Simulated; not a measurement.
**EuN: elastic constants from stress and strain**

```
CELL_PARAMETERS angstrom
0.00000 2.69426 2.69426
2.69426 0.00000 2.69426
2.69426 2.69426 0.00000
ATOMIC_POSITIONS crystal
Eu 0.00000 0.00000 0.00000
N 0.25000 0.25000 0.25000
```

Atom numbers follow the list: Eu1, N2.

The structure comes from a relaxation in the same program, started in the zincblende type, and has space group F-43m. Whether it is a known phase or the ground state wasn't checked.

Where the f shell is localised, expect the real compound to differ from this run without U.

Other magnetic orders may lie lower; this is the state that the run reached.

Spin–orbit coupling is left out, though it moves levels of the heavy atoms by tenths of an eV or more.

Method: DFT, PBE, all-electron LAPW, scalar-relativistic.

Settings: a Γ-centred 12×12×12 k mesh, Fermi–Dirac smearing of 0.08 eV, basis error target 0.25 meV/atom, spin-polarised from start moments Eu1 7 μB.

The unstrained cell is at 0.14 GPa. Large strains and very small stresses are left out. Each strain is applied once, with fractional coordinates held (clamped ions), and σ below is the change of stress, positive in tension. One finite strain gives stress–strain coefficients at this pressure with an error of the order of the strain times third-order constants, a few per cent for each per cent of strain. In a metal the k mesh adds noise of tens of per cent to soft shears.

**Question.** With equal xy, yz and zx engineering shear strains of -1.5 %, the run gives σxy = -0.83 GPa and γxy = 2εxy = -0.0150. Which stiffness follows?

**Answer.** C44 (clamped ions) = σxy/γxy = 55 GPa.

**Question.** Estimate the stiffness probed by this change, and the stress that it gives: x and y strained by +2 %, z held.

**Answer.** σxx = 3.16 GPa, σzz = 2.83 GPa and εxx = εyy = 0.0200, so C12 = σzz/(2εxx) = 71 GPa and C11 + C12 = σxx/εxx = 158 GPa.

**Question.** What do those two numbers (x and y strained by +2 %, z held) give for C11, and is the cell stable to tetragonal shear?

**Answer.** C11 = 158 − 71 = 87 GPa and C11 − C12 = 16 GPa: too near zero for one strain to settle the sign.

Time and hardware: 3 timed runs behind this (inputs of 2 atoms) took 1.8 to 5.7 min of wall time each, on one thread (processor not recorded). Launch command: `dft run input.yaml --threads 1 --pin off --max-ram 3072MiB --backend cpu --events-out ev --progress --plain --runs-dir out`. The program was a development build.
